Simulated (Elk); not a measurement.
# Band table of Cs (bcc type), speed of light × 0.85

```
CELL_PARAMETERS angstrom
-3.07716 3.07716 3.07716
3.07716 -3.07716 3.07716
3.07716 3.07716 -3.07716
ATOMIC_POSITIONS crystal
Cs 0.00000 0.00000 0.00000
```

The cell is held at a set volume and isn't relaxed, so it needn't be at zero pressure.

Computed with Elk 11.2.3 (with local patches); functional PBE, scalar-relativistic. Settings: a Γ-centred 9×9×9 k mesh, Fermi–Dirac smearing of 0.082 eV, R·Kmax = 7.5, lmax = 8, sphere radii Cs 2.60 bohr, no spin polarisation. Methods: all-electron APW+lo with Dirac cores.

This run: bcc, speed of light scaled by 0.85.

The speed of light is scaled for the sake of the experiment; factors under 1 make relativity stronger than in nature.

Spin–orbit coupling is left out of the bands (the Dirac cores keep it), which matters for the heavy atoms. Elk's basis wasn't converged run by run.

Path points, in fractions of the reciprocal vectors: Γ (0.000, 0.000, 0.000), H (0.500, -0.500, 0.500), N (0.000, 0.000, 0.500), P (0.250, 0.250, 0.250). The distance column jumps between branches of the path. Levels in eV from the Fermi level; bands 6 to 18, counted from the lowest band of the run. The gap is zero.

```
# k(1/Å) point b6 b7 b8 b9 b10 b11 b12 b13 b14 b15 b16 b17 b18
0.000 Γ -24.79 -10.57 -10.57 -10.57 -1.70 2.61 2.61 2.61 3.47 3.47 5.31 5.31 5.31
0.146 - -24.79 -10.57 -10.57 -10.57 -1.59 2.53 2.53 2.67 3.12 3.56 5.58 5.58 5.71
0.292 - -24.79 -10.60 -10.58 -10.58 -1.26 2.38 2.38 2.49 2.86 3.81 5.67 6.27 6.27
0.438 - -24.79 -10.62 -10.60 -10.60 -0.76 1.89 2.31 2.31 3.16 3.79 4.94 7.06 7.06
0.583 - -24.78 -10.64 -10.62 -10.62 -0.15 1.40 2.37 2.37 3.07 3.55 5.29 6.38 6.38
0.729 - -24.78 -10.65 -10.64 -10.64 0.43 1.04 2.56 2.56 2.57 4.00 5.44 5.56 5.56
0.875 - -24.78 -10.66 -10.65 -10.65 0.71 0.82 2.66 2.83 2.83 4.41 4.76 4.88 4.88
1.021 H -24.78 -10.66 -10.66 -10.66 0.74 0.74 3.00 3.00 3.00 4.22 4.58 4.58 4.59
1.165 - -24.78 -10.66 -10.65 -10.65 0.75 0.79 2.48 2.82 3.09 4.46 4.61 4.68 5.10
1.310 - -24.78 -10.67 -10.64 -10.63 0.77 0.79 2.01 2.45 3.33 4.57 4.69 4.88 6.14
1.454 - -24.78 -10.68 -10.63 -10.60 0.47 0.83 2.09 2.19 3.62 4.69 4.80 5.08 5.92
1.598 - -24.78 -10.69 -10.61 -10.58 0.17 0.88 1.84 2.76 3.85 4.77 4.89 4.96 5.24
1.743 N -24.79 -10.70 -10.61 -10.57 0.05 0.90 1.75 3.25 3.94 4.28 4.85 4.93 5.30
1.887 - -24.79 -10.68 -10.60 -10.57 -0.26 1.14 1.81 3.34 3.70 4.25 4.67 4.90 6.09
2.032 - -24.79 -10.65 -10.59 -10.57 -0.80 1.57 1.98 3.37 3.50 3.56 5.28 5.35 7.05
2.176 - -24.79 -10.61 -10.58 -10.57 -1.27 2.07 2.23 3.04 3.25 3.42 5.70 6.19 6.23
2.320 - -24.79 -10.58 -10.57 -10.57 -1.59 2.49 2.49 2.72 3.29 3.44 5.47 5.57 5.79
2.465 Γ -24.79 -10.57 -10.57 -10.57 -1.70 2.61 2.61 2.61 3.47 3.47 5.31 5.31 5.31
2.612 - -24.79 -10.58 -10.57 -10.57 -1.58 2.47 2.47 2.74 3.37 3.37 5.39 5.73 5.73
2.759 - -24.79 -10.62 -10.57 -10.57 -1.26 2.10 2.10 3.10 3.39 3.39 5.63 6.29 6.29
2.907 - -24.79 -10.65 -10.58 -10.58 -0.75 1.69 1.69 3.56 3.56 3.57 5.35 5.98 5.98
3.054 - -24.79 -10.67 -10.60 -10.60 -0.12 1.38 1.38 3.46 3.79 3.79 4.94 5.63 5.63
3.202 - -24.79 -10.66 -10.61 -10.61 0.57 1.17 1.17 2.67 3.96 3.96 5.25 5.47 5.47
3.349 P -24.79 -10.63 -10.63 -10.63 1.05 1.05 1.05 2.22 4.02 4.02 5.42 5.42 5.42
3.496 - -24.79 -10.64 -10.64 -10.60 0.96 0.99 0.99 2.63 3.93 3.93 5.35 5.35 5.59
3.644 - -24.78 -10.66 -10.66 -10.58 0.87 0.95 0.95 3.24 3.63 3.63 5.35 5.35 5.98
3.791 - -24.78 -10.66 -10.66 -10.59 0.91 0.91 1.08 3.29 3.29 3.74 5.28 5.28 6.47
3.938 - -24.78 -10.66 -10.66 -10.62 0.84 0.84 1.61 3.07 3.07 4.10 5.01 5.01 6.12
4.086 - -24.78 -10.66 -10.66 -10.65 0.77 0.77 2.39 3.00 3.00 4.34 4.71 4.71 5.10
4.233 H -24.78 -10.66 -10.66 -10.66 0.74 0.74 3.00 3.00 3.00 4.22 4.58 4.58 4.59
5.117 P -24.79 -10.63 -10.63 -10.63 1.05 1.05 1.05 2.22 4.02 4.02 5.42 5.42 5.42
5.245 - -24.79 -10.65 -10.63 -10.61 0.80 0.96 1.21 2.55 3.94 4.00 5.26 5.35 5.58
5.372 - -24.79 -10.68 -10.62 -10.59 0.42 0.91 1.43 3.07 3.93 3.98 4.94 5.08 5.80
5.500 - -24.79 -10.69 -10.61 -10.57 0.14 0.90 1.65 3.25 3.95 4.36 4.48 4.97 5.67
5.628 N -24.79 -10.70 -10.61 -10.57 0.05 0.90 1.75 3.25 3.94 4.28 4.85 4.93 5.30
```

Timing: the Elk run behind this took 20 s of wall time on one thread of Arm Neoverse V2. Command: `OMP_NUM_THREADS=1 elk`. The host was shared, so the time is rough.
